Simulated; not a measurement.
Method: DFT PBE, scalar-relativistic, plane waves, PAW. Cutoff 420 eV, Γ-centred meshes of about 0.25 Å⁻¹ or finer for metals and 0.3 Å⁻¹ for insulators (2π included), Gaussian smearing. No spin polarisation.

These are static total energies at zero pressure.

Two forms of Be₃Se₂S were relaxed alike.

A.

```cif
data_structure
_symmetry_space_group_name_H-M 'Cmc2_1'
_symmetry_Int_Tables_number 36
_cell_length_a 10.7389
_cell_length_b 6.1984
_cell_length_c 5.8992
_cell_angle_alpha 90.000
_cell_angle_beta 90.000
_cell_angle_gamma 90.000
_cell_volume 392.67
loop_
_atom_site_label
_atom_site_type_symbol
_atom_site_symmetry_multiplicity
_atom_site_Wyckoff_symbol
_atom_site_fract_x
_atom_site_fract_y
_atom_site_fract_z
_atom_site_occupancy
Be1 Be 8 b 0.84019 0.32603 0.61315 1
Be2 Be 4 a 0.00000 0.84618 0.63115 1
Se1 Se 8 b 0.83512 0.33180 0.99293 1
S1 S 4 a 0.00000 0.16242 0.49419 1
```

B.

```cif
data_structure
_symmetry_space_group_name_H-M 'I-4m2'
_symmetry_Int_Tables_number 119
_cell_length_a 3.5911
_cell_length_b 3.5911
_cell_length_c 15.2242
_cell_angle_alpha 90.000
_cell_angle_beta 90.000
_cell_angle_gamma 90.000
_cell_volume 196.33
loop_
_atom_site_label
_atom_site_type_symbol
_atom_site_symmetry_multiplicity
_atom_site_Wyckoff_symbol
_atom_site_fract_x
_atom_site_fract_y
_atom_site_fract_z
_atom_site_occupancy
Be1 Be 2 c 0.00000 0.50000 0.25000 1
Be2 Be 4 f 0.50000 0.00000 0.07727 1
Se1 Se 4 e 0.50000 0.50000 0.16387 1
S1 S 2 a 0.00000 0.00000 0.00000 1
```

Question: Which would you expect to be lower, and how large is the difference?

Answer: They are level within the accuracy (under 1 meV/atom apart). A has Se and S ordered on wurtzite sites, space group Cmc2_1 (No. 36), 16.4 Å³/atom and a gap of 3.41 eV on its mesh; B has Se and S ordered on zinc blende sites, space group I-4m2 (No. 119), 16.4 Å³/atom and a gap of 2.72 eV. In A, around Be on a site of symmetry 1 lie 1 S at 2.11 Å and 3 Se at 2.24 Å; Se has 4 Be at 2.24 Å; around S lie 4 Be at 2.11–2.14 Å; 1 more site not described. In B, Be on a site of symmetry -4m2 has 4 Se at 2.22 Å; around Se lie 4 Be at 2.22–2.23 Å; S is surrounded by 4 Be at 2.15 Å; 1 more site not described. Both come from trial cells of a structure search.

Kohn–Sham gaps at this level usually fall short of measured ones. With atoms moved at random, A and B came back.

Timing: of two of the runs behind this (PBE cell relaxation; inputs of 6 to 12 atoms), the shorter needed 48 s of wall time and the longer 83 s, on one thread of Intel Xeon 6975P-C (Granite Rapids). Launch command: `dft run input.yaml --threads 1 --pin off --max-ram 2560MiB --backend cpu --events-out ev --progress --plain --runs-dir out`. The hosts were shared with other jobs. The program was a development build.
